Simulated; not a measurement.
Computed with DFT PBE, scalar-relativistic, plane waves, PAW. Settings: cutoff 420 eV, Γ-centred meshes spaced at most about 0.3 Å⁻¹, and about 0.25 Å⁻¹ or finer for metals (2π included), Gaussian smearing. Spin is collinear in cells that carry moments; the others ran without spin or lost their moments.

All energies are static (0 K, no zero-point motion).

Two forms of VMo3Se8 were relaxed alike.

A. (no moments) Space group P-3m1 (No. 164), trigonal, a = 3.303 Å, c = 28.726 Å. Around V lie 6 Se at 2.48 Å; around Mo on a site of symmetry 3m lie 6 Se at 2.56 Å; Mo on a site of symmetry -3m has 6 Se at 2.56 Å; Se on its first site has 3 Mo at 2.56 Å; Se on its second site is surrounded by 3 Mo at 2.56 Å; 2 more sites not described.

B. (parallel moments up to 0.9 μB) Space group P-6m2 (No. 187), hexagonal, a = 3.325 Å, c = 30.783 Å. V is surrounded by 6 Se at 2.50 Å; around Mo on a site of symmetry 3m lie 6 Se at 2.54 Å; Mo on a site of symmetry -6m2 is surrounded by 6 Se at 2.54 Å; Se on its first site has 3 Mo at 2.54 Å; Se on its second site is surrounded by 3 Mo at 2.54 Å; 2 more sites not described.

Task: Which would you expect to be lower, and how large is the difference?

Result: B is lower, by 181 meV/atom. A has space group P-3m1 (No. 164), 22.6 Å³/atom and no gap on its mesh; B has space group P-6m2 (No. 187), 24.6 Å³/atom and a gap of 0.16 eV. Their magnetic states differ too, which can make part of the margin. Both come from invented guesses. Shaken at random and relaxed again, A came back.

Weakly bound directions are ill-defined at this level, which has no dispersion term (P-3m1, P-6m2), and this can change margins and order among such cells. Kohn–Sham gaps at this level usually fall short of measured ones. In P-3m1 an odd number of electrons in the primitive cell allows no gap without spin; a larger cell or a magnetic state could open one. No Hubbard U is applied to the 3d shell of V. Another magnetic order may lie lower. Cells without such a test can be saddle points.
